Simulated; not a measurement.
Input and steps of a relaxation of cell and atoms on InSb (honeycomb monolayer) (a plane-wave code, LDA). It starts from the PBE minimum.

```yaml
crystal:
  lattice:
    - [4.6778049824, 0.0, 0.0]
    - [-2.3389024912, 4.0510979487, 0.0]
    - [0.0, 0.0, 24.6]
  atoms:
    - { symbol: In, position: [0.3333333333, 0.6666666667, 0.3178028761] }
    - { symbol: Sb, position: [0.6666666667, 0.3333333333, 0.3488637906] }
  periodic: [true, true, false]
kpoints:
  mp_grid: { grid: [6, 6, 1] }
hamiltonian:
  xc: lda
scf:
  occupations: { method: fermi_dirac, width: 0.02 }
relax:
  f_tol: 0.005
  cell: {}
```

The trajectory has 6 recorded frames, each with fractional positions and then forces in eV/Å along x, y and z. The last, and any step after a large change of cell, is solved on a basis re-selected at its cell; pressure is positive in compression.

Step 1: energy 0.0 meV/atom from step 1, largest force component 0.254 eV/Å; a = 4.678 Å, b = 4.678 Å, c = 24.600 Å, α = 90.00°, β = 90.00°, γ = 120.00°
```
In 0.3333 0.6667 0.3178     0.000   0.000   0.254
Sb 0.6667 0.3333 0.3489     0.000   0.000  -0.254
```

Step 2: energy -19.1 meV/atom from step 1, largest force component 0.157 eV/Å; a = 4.606 Å, b = 4.606 Å, c = 24.600 Å, α = 90.00°, β = 90.00°, γ = 120.00°
```
In 0.3333 0.6667 0.3208     0.000   0.000  -0.156
Sb 0.6667 0.3333 0.3459     0.000   0.000   0.157
```

Q: Estimate where the relaxation ends.

A:
Step 3: energy -24.7 meV/atom from step 1, largest force component 0.060 eV/Å; a = 4.574 Å, b = 4.574 Å, c = 24.600 Å, α = 90.00°, β = 90.00°, γ = 120.00°
```
In 0.3333 0.6667 0.3194     0.000   0.000  -0.060
Sb 0.6667 0.3333 0.3473     0.000   0.000   0.060
```

Step 4: energy -25.6 meV/atom from step 1, largest force component 0.009 eV/Å; a = 4.555 Å, b = 4.555 Å, c = 24.600 Å, α = 90.00°, β = 90.00°, γ = 120.00°
```
In 0.3333 0.6667 0.3185     0.000   0.000   0.009
Sb 0.6667 0.3333 0.3481     0.000   0.000  -0.009
```

Step 5: energy -25.6 meV/atom from step 1, largest force component 0.001 eV/Å; a = 4.555 Å, b = 4.555 Å, c = 24.600 Å, α = 90.00°, β = 90.00°, γ = 120.00°
```
In 0.3333 0.6667 0.3186     0.000   0.000  -0.001
Sb 0.6667 0.3333 0.3480     0.000   0.000   0.001
```

Step 6: energy -25.3 meV/atom from step 1, largest force component 0.001 eV/Å; a = 4.555 Å, b = 4.555 Å, c = 24.600 Å, α = 90.00°, β = 90.00°, γ = 120.00°
```
In 0.3333 0.6667 0.3186     0.000   0.000  -0.001
Sb 0.6667 0.3333 0.3480     0.000   0.000   0.001
```

In 5 steps the area changed by -5.2 %; between the first SCF and the last, each on a basis chosen for its cell, the energy fell by 25.3 meV an atom. Final cell: the sheet's in-plane cell has a = 4.555 Å, b = 4.555 Å (γ = 120.0°), and its outermost atoms lie 0.72 Å apart along the normal. In is surrounded by 3 Sb at 2.73 Å; Sb is surrounded by 3 In at 2.73 Å.

It took 14 s on 1 × NVIDIA H100 80GB HBM3 with 2 threads of AMD EPYC 7R13 Processor (Zen 3) (shared host), load about 1.4 per core; peak host memory 1.4 GiB.

No spin polarisation. The prototype was imposed, so other structures may be more stable.
